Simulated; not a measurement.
## Harmonic thermodynamics of B6As

Theory: DFT PBE, scalar-relativistic, plane waves, PAW. Cutoff 420 eV, 6×6×6 k-points (Γ-centred), fixed occupations. No spin polarisation. Phonons by linear response, acoustic sum rule imposed.

The cell, relaxed at this level:
Space group R-3m:H (No. 166). a = 6.154 Å, b = 6.154 Å, c = 11.921 Å, α = 90.00°, β = 90.00°, γ = 120.00°
| atom | site | symmetry | x | y | z |
| --- | --- | --- | --- | --- | --- |
| B | 18h | .m | 0.1270 | 0.5635 | 0.5482 |
| B | 18h | .m | 0.9666 | 0.4833 | 0.3054 |
| As | 6c | 3m | 0.3333 | 0.6667 | 0.0658 |

The cell was found from a proposed guess, not taken from experiment.

Force constants from linear response on a 2×2×2 q mesh, interpolated to a fine mesh.

Phonon density of states, in bins of 20 cm⁻¹:
(bin centre (cm⁻¹), share of modes (%)): (10, 0.0), (30, 0.0), (50, 0.0), (70, 0.1), (90, 0.2), (110, 0.4), (130, 1.3), (150, 1.2), (170, 0.6), (190, 1.2), (210, 1.3), (230, 4.0), (250, 1.6), (270, 1.4), (290, 2.2), (310, 1.4), (330, 0.9), (350, 1.5), (370, 2.6), (390, 1.4), (410, 1.4), (430, 0.8), (450, 1.3), (470, 1.2), (490, 0.7), (510, 1.9), (530, 1.8), (550, 1.0), (570, 3.8), (590, 3.4), (610, 3.9), (630, 1.9), (650, 2.6), (670, 4.0), (690, 1.3), (710, 2.9), (730, 4.3), (750, 2.0), (770, 2.5), (790, 3.2), (810, 3.4), (830, 1.1), (850, 1.6), (870, 1.1), (890, 4.6), (910, 0.0), (930, 0.5), (950, 5.4), (970, 6.3), (990, 5.7), (1010, 1.2)

Task: What is the zero-point energy per atom?

Result: 118.4 meV.

Task: How large are the vibrational entropy and heat capacity at 300 K?

Result: S = 0.99 k_B and C_V = 1.51 k_B per atom, 50 % of the Dulong–Petit value.

Task: Tabulate them against temperature.

Result:
```
T (K)  F_vib (meV/atom)  S (k_B/atom)  C_V (k_B/atom)
  100             118.1          0.12            0.29
  200             115.5          0.50            0.90
  300             109.1          0.99            1.51
  400              98.4          1.49            1.95
  500              83.5          1.96            2.24
  600              64.8          2.38            2.43
  700              42.6          2.77            2.57
  800              17.2          3.12            2.66
  900             -11.1          3.44            2.72
 1000             -42.0          3.73            2.77
```

Time and hardware: the PBE phonon run behind this needed 14 min of wall time on 3 threads of Intel Xeon at 2.7 GHz, with a peak memory of 2.9 GiB. Launch command: `dft run input.yaml --threads 3 --pin off --max-ram 7680MiB --backend cpu --events-out ev --progress --plain --runs-dir out`. The host was shared, so the time is rough. The program was a development build.
